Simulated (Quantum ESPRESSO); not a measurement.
# MgO (Periclase): zone-centre phonons, part 4 of 5

Which modes does MgO (Periclase) have at the zone centre?

Quantum ESPRESSO 7.5; DFT PBEsol, scalar-relativistic, plane waves, GBRV ultrasoft pseudopotentials.

So far. Step 6 (Modes with the sum rule): The rule moves no optical mode by more than 0.3 cm⁻¹. Step 8 (The LO-TO splitting (1 0 0)): The field moves one mode, from 386 to 693 cm⁻¹; the others stay.

The database entry behind the starting cell differs from later determinations by our own check (about 0.1 % long), so it need not match the best structure at ambient conditions.

## 10. Zone-centre response, volume × 0.94

It starts from a fresh copy of the ground state of step 9.

File ph.in:

```
phonons
&INPUTPH
  prefix = 'x'
  outdir = './tmp'
  fildyn = 's.dyn'
  tr2_ph = 1.0d-18
  epsil  = .true.
/
0.000000000000 0.000000000000 0.000000000000
```

Launch:

```bash
$ OMP_NUM_THREADS=1 mpirun -n 4 ph.x -nk 4 -in ph.in > ph.out
```

What it wrote:

```text
[banners, grids, parts of the stress and lines that vanish by symmetry left out]
[banner, memory and clock lines left out]
Program PHONON v.7.5

     ./tmp/x.save/

     IMPORTANT: XC functional enforced from input :
     Exchange-correlation= PBESOL
                           (   1   4  10   8   0   0   0)
     Any further DFT definition will be discarded
     Please, verify this is what you really want

     G-vector sticks info

     Check: negative core charge=   -0.000001
     Reading collected, re-writing distributed wavefunctions in ./tmp/

     Number and degeneracy of irreps per q-point
       N         xq(1)         xq(2)         xq(3)   N irreps
       1   0.000000000   0.000000000   0.000000000       2
        3   3

     Calculation of q =    0.0000000   0.0000000   0.0000000

     phonons

     bravais-lattice index     =            0
     lattice parameter (alat)  =       5.5181  a.u.
     unit-cell volume          =     118.8071 (a.u.)^3
     number of atoms/cell      =            2
     number of atomic types    =            2
     kinetic-energy cut-off    =      55.0000  Ry
     charge density cut-off    =     440.0000  Ry
     convergence threshold     =      1.0E-18
     beta                      =       0.7000
     number of iterations used =            4
     Exchange-correlation= PBESOL
                           (   1   4  10   8   0   0   0)

     celldm(1)=    5.51805  celldm(2)=    0.00000  celldm(3)=    0.00000
     celldm(4)=    0.00000  celldm(5)=    0.00000  celldm(6)=    0.00000

     crystal axes: (cart. coord. in units of alat)
               a(1) = ( -0.7071  0.0000  0.7071 )
               a(2) = (  0.0000  0.7071  0.7071 )
               a(3) = ( -0.7071  0.7071  0.0000 )

     reciprocal axes: (cart. coord. in units 2 pi/alat)
               b(1) = ( -0.7071 -0.7071  0.7071 )
               b(2) = (  0.7071  0.7071  0.7071 )
               b(3) = ( -0.7071  0.7071 -0.7071 )

     Atoms inside the unit cell:

     Cartesian axes

     site n.  atom      mass           positions (alat units)
        1  Mg     24.3050   tau(    1) = (    0.00000    0.00000    0.00000  )
        2  O      15.9990   tau(    2) = (   -0.70711    0.70711    0.70711  )

     Computing dynamical matrix for
                    q = (   0.0000000   0.0000000   0.0000000 )

     49 Sym.Ops. (with q -> -q+G )

     G cutoff =  339.3631  (  18499 G-vectors)     FFT grid: ( 40, 40, 40)
     G cutoff =  169.6815  (   6567 G-vectors)  smooth grid: ( 27, 27, 27)
     number of k points=    72
                       cart. coord. in units 2pi/alat
        k(    1) = (   0.0000000   0.0000000   0.0000000), wk =   0.0011574
        k(    2) = (  -0.0589256   0.0589256  -0.0589256), wk =   0.0092593
        k(    3) = (  -0.1178511   0.1178511  -0.1178511), wk =   0.0092593
        [... further k-points left out ...]

     PseudoPot. # 1 for Mg read from file:
     ./pseudo/Mg.upf
     Pseudo is Ultrasoft, Zval = 10.0
     Using radial grid of  821 points,  7 beta functions with:
                l(1) =   0
                l(2) =   0
                l(3) =   0
                l(4) =   1
                l(5) =   1
                l(6) =   2
                l(7) =   2
     Q(r) pseudized with  8 coefficients,  rinner =    1.200   1.200   1.200
                                                       1.200   1.200

     PseudoPot. # 2 for O  read from file:
     ./pseudo/O.upf
     Pseudo is Ultrasoft + core correction, Zval =  6.0
     Using radial grid of  737 points,  5 beta functions with:
                l(1) =   0
                l(2) =   0
                l(3) =   1
                l(4) =   1
                l(5) =   2
     Q(r) pseudized with  8 coefficients,  rinner =    0.900   0.900   0.900
                                                       0.900   0.900

     Mode symmetry, O_h (m-3m)  point group:

     Electric field:
     Dielectric constant
     Born effective charges as d Force / d E

     Atomic displacements:
     There are    2 irreducible representations

     Representation     1      3 modes -  To be done

     Representation     2      3 modes -  To be done

     Alpha used in Ewald sum =   2.8000

     Electric Fields Calculation

      iter #   1   av.it.:   6.1
      thresh= 1.000E-02 alpha_mix =  0.700 |ddv_scf|^2 =  1.506E-08

      iter #   2   av.it.:  11.4
      thresh= 1.227E-05 alpha_mix =  0.700 |ddv_scf|^2 =  5.332E-10

      iter #   3   av.it.:  10.8
      thresh= 2.309E-06 alpha_mix =  0.700 |ddv_scf|^2 =  3.422E-11

      iter #   4   av.it.:  10.9
      thresh= 5.850E-07 alpha_mix =  0.700 |ddv_scf|^2 =  1.534E-13

      iter #   5   av.it.:  11.7
      thresh= 3.917E-08 alpha_mix =  0.700 |ddv_scf|^2 =  1.951E-16

      iter #   6   av.it.:  11.4
      thresh= 1.397E-09 alpha_mix =  0.700 |ddv_scf|^2 =  2.741E-18

      iter #   7   av.it.:  11.6
      thresh= 1.656E-10 alpha_mix =  0.700 |ddv_scf|^2 =  1.014E-19

     End of electric fields calculation

          Dielectric constant in cartesian axis

          (       3.177051060      -0.000000000       0.000000000 )
          (       0.000000000       3.177051060      -0.000000000 )
          (       0.000000000      -0.000000000       3.177051060 )

          Effective charges (d Force / dE) in cartesian axis without acoustic sum rule applied (asr)

           atom    1  Mg    Mean Z*:        1.96152
      Ex  (        1.96152       -0.00000       -0.00000 )
      Ey  (       -0.00000        1.96152        0.00000 )
      Ez  (       -0.00000        0.00000        1.96152 )
           atom    2  O     Mean Z*:       -1.95926
      Ex  (       -1.95926       -0.00000       -0.00000 )
      Ey  (       -0.00000       -1.95926        0.00000 )
      Ez  (       -0.00000        0.00000       -1.95926 )

          Effective charges Sum: Mean:        0.00226
              0.00226       -0.00000       -0.00000
             -0.00000        0.00226        0.00000
             -0.00000        0.00000        0.00226

          Effective charges (d Force / dE) in cartesian axis with asr applied:
           atom    1  Mg    Mean Z*:        1.96039
      E*x (        1.96039        0.00000        0.00000 )
      E*y (        0.00000        1.96039       -0.00000 )
      E*z (        0.00000        0.00000        1.96039 )
           atom    2  O     Mean Z*:       -1.96039
      E*x (       -1.96039       -0.00000       -0.00000 )
      E*y (       -0.00000       -1.96039        0.00000 )
      E*z (       -0.00000       -0.00000       -1.96039 )

     Representation #   1 modes #   1   2   3

     Self-consistent Calculation

      iter #   1   av.it.:   6.8
      thresh= 1.000E-02 alpha_mix =  0.700 |ddv_scf|^2 =  8.394E-07

      iter #   2   av.it.:  11.6
      thresh= 9.162E-05 alpha_mix =  0.700 |ddv_scf|^2 =  1.867E-09

      iter #   3   av.it.:  11.8
      thresh= 4.321E-06 alpha_mix =  0.700 |ddv_scf|^2 =  1.552E-11

      iter #   4   av.it.:  11.8
      thresh= 3.939E-07 alpha_mix =  0.700 |ddv_scf|^2 =  1.409E-13

      iter #   5   av.it.:  11.8
      thresh= 3.754E-08 alpha_mix =  0.700 |ddv_scf|^2 =  1.862E-15

      iter #   6   av.it.:  12.1
      thresh= 4.315E-09 alpha_mix =  0.700 |ddv_scf|^2 =  1.053E-17

      iter #   7   av.it.:  12.0
      thresh= 3.245E-10 alpha_mix =  0.700 |ddv_scf|^2 =  6.884E-19

     End of self-consistent calculation

     Convergence has been achieved

     Representation #   2 modes #   4   5   6

     Self-consistent Calculation

      iter #   1   av.it.:   7.5
      thresh= 1.000E-02 alpha_mix =  0.700 |ddv_scf|^2 =  3.554E-06

      iter #   2   av.it.:  11.9
      thresh= 1.885E-04 alpha_mix =  0.700 |ddv_scf|^2 =  3.321E-08

      iter #   3   av.it.:  12.4
      thresh= 1.822E-05 alpha_mix =  0.700 |ddv_scf|^2 =  3.263E-10

      iter #   4   av.it.:  12.0
      thresh= 1.806E-06 alpha_mix =  0.700 |ddv_scf|^2 =  2.356E-11

      iter #   5   av.it.:  11.9
      thresh= 4.854E-07 alpha_mix =  0.700 |ddv_scf|^2 =  9.196E-14

      iter #   6   av.it.:  12.6
      thresh= 3.032E-08 alpha_mix =  0.700 |ddv_scf|^2 =  4.952E-17

      iter #   7   av.it.:  11.9
      thresh= 7.037E-10 alpha_mix =  0.700 |ddv_scf|^2 =  4.201E-18

      iter #   8   av.it.:  11.9
      thresh= 2.050E-10 alpha_mix =  0.700 |ddv_scf|^2 =  1.063E-20

     End of self-consistent calculation

     Convergence has been achieved

     Number of q in the star =    1
     List of q in the star:
          1   0.000000000   0.000000000   0.000000000

          Dielectric constant in cartesian axis

          (       3.177051060      -0.000000000       0.000000000 )
          (       0.000000000       3.177051060      -0.000000000 )
          (       0.000000000      -0.000000000       3.177051060 )

          Effective charges (d Force / dE) in cartesian axis without acoustic sum rule applied (asr)

           atom    1  Mg    Mean Z*:        1.96152
      Ex  (        1.96152       -0.00000       -0.00000 )
      Ey  (       -0.00000        1.96152        0.00000 )
      Ez  (       -0.00000        0.00000        1.96152 )
           atom    2  O     Mean Z*:       -1.95926
      Ex  (       -1.95926       -0.00000       -0.00000 )
      Ey  (       -0.00000       -1.95926        0.00000 )
      Ez  (       -0.00000        0.00000       -1.95926 )

          Effective charges Sum: Mean:        0.00226
              0.00226       -0.00000       -0.00000
             -0.00000        0.00226        0.00000
             -0.00000        0.00000        0.00226

          Effective charges (d Force / dE) in cartesian axis with asr applied:
           atom    1  Mg    Mean Z*:        1.96039
      E*x (        1.96039        0.00000        0.00000 )
      E*y (        0.00000        1.96039       -0.00000 )
      E*z (        0.00000        0.00000        1.96039 )
           atom    2  O     Mean Z*:       -1.96039
      E*x (       -1.96039       -0.00000       -0.00000 )
      E*y (       -0.00000       -1.96039        0.00000 )
      E*z (       -0.00000       -0.00000       -1.96039 )

     Diagonalizing the dynamical matrix

     q = (    0.000000000   0.000000000   0.000000000 )

 **************************************************************************
     freq (    1) =      -0.453846 [THz] =     -15.138669 [cm-1]
     freq (    2) =      -0.453846 [THz] =     -15.138669 [cm-1]
     freq (    3) =      -0.453846 [THz] =     -15.138669 [cm-1]
     freq (    4) =      13.304319 [THz] =     443.784328 [cm-1]
     freq (    5) =      13.304319 [THz] =     443.784328 [cm-1]
     freq (    6) =      13.304319 [THz] =     443.784328 [cm-1]
 **************************************************************************

     Mode symmetry, O_h (m-3m)  point group:

     freq (   1-   3) =        -15.1  [cm-1]   --> T_1u G_15  G_4- I
     freq (   4-   6) =        443.8  [cm-1]   --> T_1u G_15  G_4- I
```

Run time: 58 s. Hardware: 4 MPI ranks of Intel Xeon Platinum 8488C (Sapphire Rapids), shared host.

This step gave:

* miss of the charge sum rule: 0.002260 e
* largest acoustic frequency at the zone centre before the sum rule: -15.14 cm⁻¹
* highest optical zone-centre mode (no LO-TO term): 443.8 cm⁻¹
* lowest optical zone-centre mode: 443.8 cm⁻¹
* mean high-frequency dielectric constant: 3.177
* largest Born charge in size (third of the trace): 1.962 e

Born charge (rows field, columns displacement), before the sum rule (e), principal values of the symmetric part by kind of site:

```csv
atom,atoms with these values,low,middle,high,mean
Mg1,1,1.96,1.96,1.96,1.96
O2,1,-1.96,-1.96,-1.96,-1.96
```

In full for O2:

```
-1.96  0.00  0.00
 0.00 -1.96  0.00
 0.00  0.00 -1.96
```

High-frequency dielectric tensor:

```
3.18 0.00 0.00
0.00 3.18 0.00
0.00 0.00 3.18
```

The highest optical mode without the LO-TO term lies at 443.8 cm⁻¹.

## 11. Ground state, volume × 0.97

File scf.in:

```
&CONTROL
  calculation = 'scf'
  prefix      = 'x'
  outdir      = './tmp'
  pseudo_dir  = './pseudo'
  tprnfor     = .true.
  tstress     = .true.
/
&SYSTEM
  ibrav       = 0
  nat         = 2
  ntyp        = 2
  ecutwfc     = 55.0
  ecutrho     = 440.0
  occupations = 'fixed'
  nbnd        = 10
/
&ELECTRONS
  conv_thr         = 1.0d-12
  mixing_beta      = 0.7
  electron_maxstep = 100
/
ATOMIC_SPECIES
 Mg     24.3050  Mg.upf
 O      15.9990  O.upf
CELL_PARAMETERS angstrom
    -2.086507394    0.000000000    2.086507394
     0.000000000    2.086507394    2.086507394
    -2.086507394    2.086507394    0.000000000
ATOMIC_POSITIONS crystal
 Mg     0.000000000   0.000000000   0.000000000
 O      0.500000000   0.500000000   0.500000000
K_POINTS automatic
 12 12 12 0 0 0
```

Launch:

```bash
$ OMP_NUM_THREADS=1 mpirun -n 4 pw.x -nk 4 -in scf.in > scf.out
```

What it wrote:

```text
[banners, grids, parts of the stress and lines that vanish by symmetry left out]
[banner, memory and clock lines left out]
Program PWSCF v.7.5

[...]
kinetic-energy cutoff     =      55.0000  Ry
     charge density cutoff     =     440.0000  Ry
     scf convergence threshold =      1.0E-12
[...]
Exchange-correlation= SLA  PW   PSX  PSC
                           (   1   4  10   8   0   0   0)
[...]
48 Sym. Ops., with inversion, found
[...]
number of k points=    72
[...]
End of self-consistent calculation
[...]
highest occupied, lowest unoccupied level (ev):     8.0471   12.9856
!    total energy              =    -157.60538166 Ry
[...]
convergence has been achieved in  10 iterations
[...]
atom    1 type  1   force =     0.00000000    0.00000000    0.00000000
     atom    2 type  2   force =    -0.00000000    0.00000000    0.00000000
     Total force =     0.000000     Total SCF correction =     0.000000
[...]
total   stress  (Ry/bohr**3)                   (kbar)     P=       50.06
[...]
XML data file, charge density, pseudopotentials, collected wavefunctions
```

Run time: 4.8 s. Hardware: 4 MPI ranks.

Read from the output:

- volume per atom: 9.084 Å³
- pressure: 5.006 GPa
- gap on the k-mesh: 4.938 eV

## 12. Linear response at Γ, volume × 0.97

It starts from a fresh copy of the ground state of step 11.

ph.in is that of step 10.

Launch:

```bash
$ OMP_NUM_THREADS=1 mpirun -n 4 ph.x -nk 4 -in ph.in > ph.out
```

What it wrote:

```text
[banners, grids, parts of the stress and lines that vanish by symmetry left out]
[banner, memory and clock lines left out]
Program PHONON v.7.5

[...]
Exchange-correlation= PBESOL
                           (   1   4  10   8   0   0   0)
[...]
kinetic-energy cut-off    =      55.0000  Ry
     charge density cut-off    =     440.0000  Ry
     convergence threshold     =      1.0E-18
[...]
Exchange-correlation= PBESOL
                           (   1   4  10   8   0   0   0)
[...]
q = (   0.0000000   0.0000000   0.0000000 )
     49 Sym.Ops. (with q -> -q+G )
     G cutoff =  346.5457  (  19195 G-vectors)     FFT grid: ( 40, 40, 40)
     G cutoff =  173.2729  (   6735 G-vectors)  smooth grid: ( 27, 27, 27)
     number of k points=    72
[...]
Mode symmetry, O_h (m-3m)  point group:
[...]
Dielectric constant
[...]
End of electric fields calculation
          Dielectric constant in cartesian axis
[...]
Ey  (       -0.00000        1.97433        0.00000 )
      Ez  (       -0.00000        0.00000        1.97433 )
           atom    2  O     Mean Z*:       -1.97211
      Ex  (       -1.97211        0.00000        0.00000 )
      Ey  (        0.00000       -1.97211        0.00000 )
      Ez  (        0.00000        0.00000       -1.97211 )
          Effective charges Sum: Mean:        0.00222
[...]
Effective charges (d Force / dE) in cartesian axis with asr applied:
           atom    1  Mg    Mean Z*:        1.97322
[...]
atom    2  O     Mean Z*:       -1.97322
[...]
q = (    0.000000000   0.000000000   0.000000000 )
[...]
freq (    1) =      -0.462883 [THz] =     -15.440100 [cm-1]
     freq (    2) =      -0.462883 [THz] =     -15.440100 [cm-1]
     freq (    3) =      -0.462883 [THz] =     -15.440100 [cm-1]
     freq (    4) =      12.416328 [THz] =     414.164106 [cm-1]
     freq (    5) =      12.416328 [THz] =     414.164106 [cm-1]
     freq (    6) =      12.416328 [THz] =     414.164106 [cm-1]
[...]
Mode symmetry, O_h (m-3m)  point group:
     freq (   1-   3) =        -15.4  [cm-1]   --> T_1u G_15  G_4- I
     freq (   4-   6) =        414.2  [cm-1]   --> T_1u G_15  G_4- I
```

It took 58 s on 4 MPI ranks; 3.8 min of CPU time.

This step gave:

* miss of the charge sum rule: 0.002220 e
* largest acoustic frequency at the zone centre before the sum rule: -15.44 cm⁻¹
* highest optical zone-centre mode (no LO-TO term): 414.2 cm⁻¹
* lowest optical zone-centre mode: 414.2 cm⁻¹
* mean high-frequency dielectric constant: 3.210
* largest Born charge in size (third of the trace): 1.974 e

Born charge (rows field, columns displacement), before the sum rule (e), principal values of the symmetric part by kind of site:

```csv
atom,atoms with these values,low,middle,high,mean
Mg1,1,1.97,1.97,1.97,1.97
O2,1,-1.97,-1.97,-1.97,-1.97
```

In full for O2:

```
-1.97  0.00  0.00
 0.00 -1.97  0.00
 0.00  0.00 -1.97
```

The highest optical mode without the LO-TO term lies at 414.2 cm⁻¹, -29.6 from the run before.

## 13. Ground state, volume × 1.03

scf.in: that of step 11 with these lines changed.

```diff
@@ -26,5 +26,5 @@
 CELL_PARAMETERS angstrom
-    -2.086507394    0.000000000    2.086507394
-     0.000000000    2.086507394    2.086507394
-    -2.086507394    2.086507394    0.000000000
+    -2.128670418    0.000000000    2.128670418
+     0.000000000    2.128670418    2.128670418
+    -2.128670418    2.128670418    0.000000000
 ATOMIC_POSITIONS crystal
```

Launch:

```bash
$ OMP_NUM_THREADS=1 mpirun -n 4 pw.x -nk 4 -in scf.in > scf.out
```

What it wrote:

```text
[banners, grids, parts of the stress and lines that vanish by symmetry left out]
[banner, memory and clock lines left out]
Program PWSCF v.7.5

[...]
kinetic-energy cutoff     =      55.0000  Ry
     charge density cutoff     =     440.0000  Ry
     scf convergence threshold =      1.0E-12
[...]
Exchange-correlation= SLA  PW   PSX  PSC
                           (   1   4  10   8   0   0   0)
[...]
48 Sym. Ops., with inversion, found
[...]
number of k points=    72
[...]
End of self-consistent calculation
[...]
highest occupied, lowest unoccupied level (ev):     7.3224   11.6835
!    total energy              =    -157.60548370 Ry
[...]
convergence has been achieved in  10 iterations
[...]
atom    1 type  1   force =     0.00000000    0.00000000    0.00000000
     atom    2 type  2   force =     0.00000000    0.00000000    0.00000000
     Total force =     0.000000     Total SCF correction =     0.000000
[...]
total   stress  (Ry/bohr**3)                   (kbar)     P=      -44.84
[...]
XML data file, charge density, pseudopotentials, collected wavefunctions
```

Run time: 4.8 s. Hardware: 4 MPI ranks.

Numbers from this step:

- volume per atom: 9.646 Å³
- pressure: -4.484 GPa
- gap on the k-mesh: 4.361 eV

(Part 4 of 5 ends here.)

[Host names and launcher messages were left out of these logs when they were recorded.]

[Logs are printed without paths, hosts, clocks, repeated set-up lines and the standing remarks that a program may print on its own settings, such as how far it seeks lower states.]

[Hosts, paths, dates, database ids (printed as entryN), source tags and the programs' standing remarks are cut or masked in the printed files.]
